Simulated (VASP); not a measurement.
# AlGaN2 (Pmn2_1) in VASP: further runs

Runs on AlGaN2. Level: PBEsol. Tasks: phonons, dielectric tensor.

Program: VASP 6.6.1. These are calculated values, not measurements. Logs are shortened: lines on timing, memory, paths and dates and some standing lists are left out, and cuts for length are marked.

## 1. The structure

It takes space group Pmn2_1 (No. 31, orthorhombic). Conventional cell: a = 3.146 Å, b = 5.446 Å, c = 5.091 Å, α = 90.00°, β = 90.00°, γ = 90.00°. Al (site symmetry m) has 4 N at 1.89 to 1.91 Å as nearest neighbours. Around Ga (site symmetry m) lie 4 N at 1.94 to 1.95 Å. N (site symmetry m) has 3 Al at 1.90 to 1.91 Å and 1 Ga at 1.95 Å as nearest neighbours. Around N (site symmetry m) lie 1 Al at 1.89 Å and 3 Ga at 1.94 to 1.95 Å.

The cell was built by a generator and needn't be a form met in nature.

## 2. Phonons, PBEsol

POSCAR

```
AlGaN2
1.0
   -3.1458871979      0.0000000000      0.0000000000
    0.0000000000      0.0000000000     -5.0905950467
    0.0000000000     -5.4463863660      0.0000000000
  Al              Ga              N
     2     2     4
Direct
     0.5000000000000000    0.0022504544477219    0.1689322724143952
     0.0000000000000000    0.5022504544477220    0.3310677275856048
     0.0000000000000000    0.0013981253247139    0.6645425940869290
     0.5000000000000000    0.5013981253247138    0.8354574059130710
     0.5000000000000000    0.6276473498369506    0.1743430924091319
     0.0000000000000000    0.6187040703906206    0.6597390915215062
     0.0000000000000000    0.1276473498369506    0.3256569075908681
     0.5000000000000000    0.1187040703906206    0.8402609084784938
```

INCAR.step1

```
  ALGO = Normal
  EDIFF = 1E-8
  EDIFFG = -0.002
  ENCUT = 600
  GGA = PS
  IBRION = 2
  ISIF = 3
  ISMEAR = 0
  KPAR = 4
  LASPH = T
  LCHARG = F
  LREAL = F
  LWAVE = F
  NELM = 80
  NSW = 40
  PREC = Accurate
  SIGMA = 0.03
```

INCAR.step2

```
  ALGO = Normal
  EDIFF = 1E-8
  ENCUT = 600
  GGA = PS
  IBRION = 6
  ISIF = 2
  ISMEAR = 0
  KPAR = 4
  LASPH = T
  LCHARG = F
  LREAL = F
  LWAVE = F
  NELM = 80
  NFREE = 2
  NSW = 1
  POTIM = 0.015
  PREC = Accurate
  SIGMA = 0.03
```

KPOINTS

```
k-points
0
Gamma
  6 4 4
```

Potentials or basis: VASP PAW PBE potentials, release 64 (Al, Ga_d, N).

Command:

```bash
cat potpaw_PBE.64/Al/POTCAR potpaw_PBE.64/Ga_d/POTCAR potpaw_PBE.64/N/POTCAR > POTCAR
cp INCAR.step1 INCAR
mpirun -np 4 vasp_std > vasp.out
cp CONTCAR POSCAR
cp INCAR.step2 INCAR
mpirun -np 4 vasp_std > vasp.out
```

OUTCAR:

```text
EDIFF = 1E-8
   ENCUT = 600
   GGA = PS
   IBRION = 6
   ISIF = 2
   ISMEAR = 0
   LASPH = T
   LREAL = F
   NELM = 80
   NFREE = 2
   NSW = 1
   POTIM = 0.015
   PREC = Accurate

 ion  position               nearest neighbor table
   1  0.500  0.002  0.169-   8 1.89   7 1.90   7 1.90   5 1.91   2 3.12   2 3.12   2 3.12   2 3.12
                             4 3.12   3 3.12   3 3.12   4 3.13
   2  0.000  0.502  0.331-   6 1.89   5 1.90   5 1.90   7 1.91   1 3.12   1 3.12   1 3.12   1 3.12
                             3 3.12   4 3.12   4 3.12   3 3.13
   3  0.000  0.001  0.664-   8 1.94   8 1.94   6 1.95   7 1.95   2 3.12   1 3.12   1 3.12   2 3.13

   4  0.500  0.501  0.836-   6 1.94   6 1.94   8 1.95   5 1.95   1 3.12   2 3.12   2 3.12   1 3.13

   5  0.500  0.628  0.174-   2 1.90   2 1.90   1 1.91   4 1.95
   6  0.000  0.619  0.660-   2 1.89   4 1.94   4 1.94   3 1.95
   7  0.000  0.128  0.326-   1 1.90   1 1.90   2 1.91   3 1.95
   8  0.500  0.119  0.840-   1 1.89   3 1.94   3 1.94   4 1.95

  LATTYP: Found a simple orthorhombic cell.
 ALAT       =     3.1459533048
 B/A-ratio  =     1.6182665180
 C/A-ratio  =     1.7307878721

  Lattice vectors:

 A1 = (  -3.1459533048,   0.0000000000,   0.0000000000)
 A2 = (   0.0000000000,   0.0000000000,  -5.0909909005)
 A3 = (   0.0000000000,  -5.4449778263,   0.0000000000)

Analysis of symmetry for initial positions (statically):
=====================================================================
 Subroutine PRICEL returns:
 Original cell was already a primitive cell.

 Routine SETGRP: Setting up the symmetry group for a
 simple orthorhombic supercell.

 Subroutine GETGRP returns: Found  4 space group operations
 (whereof  2 operations were pure point group operations)
 out of a pool of  8 trial point group operations.

The static configuration has the point symmetry C_1h.
 The point group associated with its full space group is C_2v.

Analysis of symmetry for dynamics (positions and initial velocities):
=====================================================================
 Subroutine PRICEL returns:
 Original cell was already a primitive cell.

 Routine SETGRP: Setting up the symmetry group for a
 simple orthorhombic supercell.

[... 379 lines left out ...]

 number of electron      52.0000006 magnetization

 Free energy of the ion-electron system (eV)
  ---------------------------------------------------
  ext. energy  EPLUGINS =         0.00000000
  ---------------------------------------------------
  free energy    TOTEN  =       -57.54369471 eV

  energy without entropy =      -57.54369471  energy(sigma->0) =      -57.54369471

 E-fermi :   5.8579     XC(G=0): -11.5409

 val. band max:        5.6644061429   @ k =   0.0000   0.0000   0.0000
 cond. band min:       8.5572608552   @ k =   0.0000   0.0000   0.0000
 fundamental gap:      2.8928547123
 Fermi energy:         5.8578807432

 k-point     1 :       0.0000    0.0000    0.0000
  band No.  band energies     occupation
      1      -9.9863      2.00000
      2      -8.9212      2.00000
      3      -8.6876      2.00000
      4      -8.1125      2.00000
      5      -7.4392      2.00000
      6      -7.4148      2.00000
[... 805 lines left out ...]
     30      11.2323      0.00000
     31      13.6662      0.00000

 [... further k-points ...]
[... 5 lines left out ...]
  --------------------------------------------------------------------------------------
  -------------------------------------------------------------------------------------
  Total       -0.0708810     -0.0755962      0.1700993      0.0000000      0.0090185      0.0000000
  in kB       -1.3022352     -1.3888649      3.1250885      0.0000000      0.1656892      0.0000000
  external PRESSURE =       0.1446628 kB  Pullay stress =       0.0000000 kB
[... 23 lines left out ...]
  FREE ENERGIE OF THE ION-ELECTRON SYSTEM (eV)
  ---------------------------------------------------
  free  energy   TOTEN  =       -57.5436947145 eV

  energy  without entropy=      -57.5436947145  energy(sigma->0) =      -57.54369471

 INTERNAL STRAIN TENSORS FROM DISPLACED ATOMS
 ============================================

 INTERNAL STRAIN TENSOR FOR ION    1 for displacements in x,y,z  (eV/Angst):
          X           Y           Z          XY          YZ          ZX
  --------------------------------------------------------------------------------
  x     0.00000     0.00000     0.00000    -7.95756     0.00000    -5.65173
  y    -7.78802     9.51635     0.00225     0.00000    -4.94346     0.00000
  z    -5.68102    -5.39629    11.16688     0.00000     0.03456     0.00000

 INTERNAL STRAIN TENSOR FOR ION    8 for displacements in x,y,z  (eV/Angst):
          X           Y           Z          XY          YZ          ZX
  --------------------------------------------------------------------------------
  x     0.00000     0.00000     0.00000     9.92989     0.00000     5.23526
  y    10.31248   -10.74754     0.48026     0.00000     5.96381     0.00000
  z     4.86344     5.48797   -10.98332     0.00000     0.58565     0.00000

 Eigenvectors and eigenvalues of the dynamical matrix
 ----------------------------------------------------

   1 f  =   21.422404 THz   134.600936 2PiTHz  714.574490 cm-1    88.595905 meV
             X         Y         Z           dx          dy          dz
     -1.572977 -0.919451 -0.011521     0.000000    0.072602   -0.150393
      0.000000 -1.803038 -2.557016     0.000000    0.072602    0.150393
      0.000000 -3.617934 -0.006679     0.000000    0.037035    0.053617
     -1.572977 -4.549533 -2.552174    -0.000000    0.037035   -0.053617
     -1.572977 -0.950040 -3.195784    -0.000000    0.356969   -0.019069
      0.000000 -3.592974 -3.149755     0.000000   -0.540419   -0.219137
      0.000000 -1.772449 -0.650289    -0.000000    0.356969    0.019069
     -1.572977 -4.574493 -0.604260    -0.000000   -0.540419    0.219137
[... 243 lines left out ...]
  24 f/i=    0.008491 THz     0.053350 2PiTHz    0.283224 cm-1     0.035115 meV
             X         Y         Z           dx          dy          dz
     -1.572977 -0.919451 -0.011521     0.329593    0.000000    0.000000
      0.000000 -1.803038 -2.557016     0.329593    0.000000    0.000000
      0.000000 -3.617934 -0.006679     0.528118    0.000000    0.000000
     -1.572977 -4.549533 -2.552174     0.528118    0.000000    0.000000
     -1.572977 -0.950040 -3.195784     0.237506    0.000000    0.000000
      0.000000 -3.592974 -3.149755     0.236751    0.000000    0.000000
      0.000000 -1.772449 -0.650289     0.237506    0.000000    0.000000
     -1.572977 -4.574493 -0.604260     0.236751    0.000000    0.000000

 ELASTIC MODULI CONTR FROM IONIC RELAXATION (kBar)
 Direction    XX          YY          ZZ          XY          YZ          ZX
 --------------------------------------------------------------------------------
 XX        -680.0728    315.0992    362.4439      0.0000      0.0000     -0.0000
 YY         315.0992   -666.0149    352.7658      0.0000     -0.0000      0.0000
 ZZ         362.4439    352.7658   -728.3165     -0.0000     -0.0000      0.0000
 XY           0.0000      0.0000     -0.0000   -489.2538      0.0000      0.0000
 YZ           0.0000     -0.0000     -0.0000      0.0000   -162.9366     -0.0000
 ZX          -0.0000      0.0000      0.0000      0.0000     -0.0000   -164.9437
 --------------------------------------------------------------------------------
```

Wall time 7.1 min (4 MPI ranks of Intel Xeon 6975P-C (Granite Rapids), shared host); peak memory 0.51 GiB.

Results:

```yaml
Highest_phonon_frequency_at_Γ_LO-TO_splitting_left_out: 715 cm⁻¹
```

Phonon frequencies in cm⁻¹ (negative: imaginary):
| q point | frequencies |
| --- | --- |
| (0.000, 0.000, 0.000) | 0 0 0 157 165 176 235 266 286 390 408 490 547 563 581 582 609 637 651 654 656 697 708 715 |

Caveat: the PAW data sets were made with another functional, which shifts forces and pressure a little.

## 3. Dielectric tensor, PBEsol

INCAR

```
  ALGO = Normal
  EDIFF = 1E-8
  ENCUT = 600
  GGA = PS
  ISIF = 2
  ISMEAR = 0
  KPAR = 4
  LASPH = T
  LCHARG = F
  LEPSILON = T
  LREAL = F
  LWAVE = F
  NELM = 80
  PREC = Accurate
  SIGMA = 0.03
```

KPOINTS

```
k-points
0
Monkhorst-Pack
  12 8 8
```

POSCAR

```
AlGaN2                                  
1.0
   -3.1459533048      0.0000000000      0.0000000000
    0.0000000000      0.0000000000     -5.0909909005
    0.0000000000     -5.4449778263      0.0000000000
  Al              Ga              N             
     2     2     4
Direct
     0.5000000000000000    0.0022629250817283    0.1688621371309272
     0.0000000000000000    0.5022629250817282    0.3311378628690727
     0.0000000000000000    0.0013119015766935    0.6644533541534791
     0.5000000000000000    0.5013119015766934    0.8355466458465209
     0.5000000000000000    0.6277332162970585    0.1744801155922006
     0.0000000000000000    0.6186919570445196    0.6598693186661315
     0.0000000000000000    0.1277332162970584    0.3255198844077994
     0.5000000000000000    0.1186919570445197    0.8401306813338685
```

Potentials or basis: VASP PAW PBE potentials, release 64 (Al, Ga_d, N).

Command:

```bash
cat potpaw_PBE.64/Al/POTCAR potpaw_PBE.64/Ga_d/POTCAR potpaw_PBE.64/N/POTCAR > POTCAR
mpirun -np 4 vasp_std > vasp.out
```

OUTCAR:

```text
EDIFF = 1E-8
   ENCUT = 600
   GGA = PS
   ISIF = 2
   ISMEAR = 0
   LASPH = T
   LEPSILON = T
   LREAL = F
   NELM = 80
   PREC = Accurate

 ion  position               nearest neighbor table
   1  0.500  0.002  0.169-   8 1.89   7 1.90   7 1.90   5 1.91   2 3.12   2 3.12   2 3.12   2 3.12
                             4 3.12   3 3.12   3 3.12   4 3.13
   2  0.000  0.502  0.331-   6 1.89   5 1.90   5 1.90   7 1.91   1 3.12   1 3.12   1 3.12   1 3.12
                             3 3.12   4 3.12   4 3.12   3 3.13
   3  0.000  0.001  0.664-   8 1.94   8 1.94   6 1.95   7 1.95   2 3.12   1 3.12   1 3.12   2 3.13

   4  0.500  0.501  0.836-   6 1.94   6 1.94   8 1.95   5 1.95   1 3.12   2 3.12   2 3.12   1 3.13

   5  0.500  0.628  0.174-   2 1.90   2 1.90   1 1.91   4 1.95
   6  0.000  0.619  0.660-   2 1.89   4 1.94   4 1.94   3 1.95
   7  0.000  0.128  0.326-   1 1.90   1 1.90   2 1.91   3 1.95
   8  0.500  0.119  0.840-   1 1.89   3 1.94   3 1.94   4 1.95

  LATTYP: Found a simple orthorhombic cell.
 ALAT       =     3.1459533048
 B/A-ratio  =     1.6182665180
 C/A-ratio  =     1.7307878722

  Lattice vectors:

 A1 = (  -3.1459533048,   0.0000000000,   0.0000000000)
 A2 = (   0.0000000000,   0.0000000000,  -5.0909909005)
 A3 = (   0.0000000000,  -5.4449778263,   0.0000000000)

Analysis of symmetry for initial positions (statically):
=====================================================================
 Subroutine PRICEL returns:
 Original cell was already a primitive cell.

 Routine SETGRP: Setting up the symmetry group for a
 simple orthorhombic supercell.

 Subroutine GETGRP returns: Found  4 space group operations
 (whereof  2 operations were pure point group operations)
 out of a pool of  8 trial point group operations.

The static configuration has the point symmetry C_1h.
 The point group associated with its full space group is C_2v.

Analysis of symmetry for dynamics (positions and initial velocities):
=====================================================================
 Subroutine PRICEL returns:
 Original cell was already a primitive cell.
[... 1043 lines left out ...]

------------------------ aborting loop because EDIFF is reached ----------------------------------------

--------------------------------------- Ionic step        3  -------------------------------------------

 Free energy of the ion-electron system (eV)
  ---------------------------------------------------
  ---------------------------------------------------
  free energy    TOTEN  =        -1.09345574 eV

  energy without entropy =       -1.09345574

------------------------ aborting loop because EDIFF is reached ----------------------------------------

 PIEZOELECTRIC TENSOR FIELD DIRECTION 3  (e Angst)
 -----------------------------------------------------------------------------
     2.03708  0.00000  0.00000           (  0.10413  0.00000  0.00000)
     0.00000  2.15457  0.00000           (  0.00000  0.10791  0.00000)
     0.00000  0.00000 -4.00997           (  0.00000  0.00000 -0.25015)

 PIEZOELECTRIC TENSOR FIELD DIRECTION 3  (C/m^2)
 -----------------------------------------------------------------------------
     0.37426  0.00000  0.00000
     0.00000  0.39584  0.00000
     0.00000  0.00000 -0.73672

 MACROSCOPIC STATIC DIELECTRIC TENSOR (including local field effects in DFT)
 ------------------------------------------------------
           5.064135     0.000000     0.000000
           0.000000     5.075763     0.000000
           0.000000     0.000000     5.226207
 ------------------------------------------------------

 PIEZOELECTRIC TENSOR (including local field effects)  for field in x, y, z        (e  Angst)
          XX          YY          ZZ          XY          YZ          ZX
  --------------------------------------------------------------------------------
  x     0.00000     0.00000     0.00000     0.00000     0.00000     2.36531
  y     0.00000     0.00000     0.00000     0.00000     2.38780     0.00000
  z     2.03708     2.15457    -4.00997     0.00000     0.00000     0.00000

 PIEZOELECTRIC TENSOR (including local field effects)  for field in x, y, z        (C/m^2)
          XX          YY          ZZ          XY          YZ          ZX
  --------------------------------------------------------------------------------
  x     0.00000     0.00000     0.00000     0.00000     0.00000     0.43456
  y     0.00000     0.00000     0.00000     0.00000     0.43869     0.00000
  z     0.37426     0.39584    -0.73672     0.00000     0.00000     0.00000

 BORN EFFECTIVE CHARGES (including local field effects) (in |e|, cummulative output)
 ---------------------------------------------------------------------------------
 ion    1
    1     2.50425     0.00000     0.00000
    2     0.00000     2.58961     0.12707
    3     0.00000    -0.14038     2.62875
 ion    2
    1     2.50425     0.00000     0.00000
    2     0.00000     2.58961    -0.12707
    3     0.00000     0.14038     2.62875
 ion    3
    1     2.57863     0.00000     0.00000
    2     0.00000     2.52849    -0.11204
    3     0.00000     0.13966     2.74555
 ion    4
    1     2.57863     0.00000     0.00000
    2     0.00000     2.52849     0.11204
    3     0.00000    -0.13966     2.74555
 ion    5
    1    -2.46313     0.00000     0.00000
    2     0.00000    -2.61373    -0.04399
    3     0.00000    -0.02372    -2.67912
 ion    6
    1    -2.61975     0.00000     0.00000
    2     0.00000    -2.50437     0.02568
    3     0.00000     0.02430    -2.69518
 ion    7
    1    -2.46313     0.00000     0.00000
    2     0.00000    -2.61373     0.04399
    3     0.00000     0.02372    -2.67912
 ion    8
    1    -2.61975     0.00000     0.00000
    2     0.00000    -2.50437    -0.02568
    3     0.00000    -0.02430    -2.69518
```

It took 10 min on 4 MPI ranks of Intel Xeon 6975P-C (Granite Rapids), shared host; peak memory 1.4 GiB.

What came out:

```yaml
Electronic_dielectric_tensor_diagonal: 5.06, 5.08, 5.23
Born_charges_mean_of_the_diagonal: Al +2.57; Ga +2.62; N -2.59, -2.61 e
```

Levels at points of the mesh, in eV from the valence-band top:
```csv
k point,band 24,band 25,band 26,band 27,band 28,band 29
"(0.04, 0.06, 0.06)",-0.28,-0.09,0.00,3.22,5.15,5.66
```

Electronic dielectric tensor:
```
5.06 0.00 0.00
0.00 5.08 0.00
0.00 0.00 5.23
```

Born effective charge tensors (e):
atom 1, Al
```
 2.50  0.00  0.00
 0.00  2.59  0.13
 0.00 -0.14  2.63
```
atom 2, Al
```
 2.50  0.00  0.00
 0.00  2.59 -0.13
 0.00  0.14  2.63
```
atom 3, Ga
```
 2.58  0.00  0.00
 0.00  2.53 -0.11
 0.00  0.14  2.75
```
atom 4, Ga
```
 2.58  0.00  0.00
 0.00  2.53  0.11
 0.00 -0.14  2.75
```
atom 5, N
```
-2.46  0.00  0.00
 0.00 -2.61 -0.04
 0.00 -0.02 -2.68
```
atom 6, N
```
-2.62  0.00  0.00
 0.00 -2.50  0.03
 0.00  0.02 -2.70
```
atom 7, N
```
-2.46  0.00  0.00
 0.00 -2.61  0.04
 0.00  0.02 -2.68
```
atom 8, N
```
-2.62  0.00  0.00
 0.00 -2.50 -0.03
 0.00 -0.02 -2.70
```

Caveat: the PAW data sets were made with another functional, which shifts forces and pressure a little.
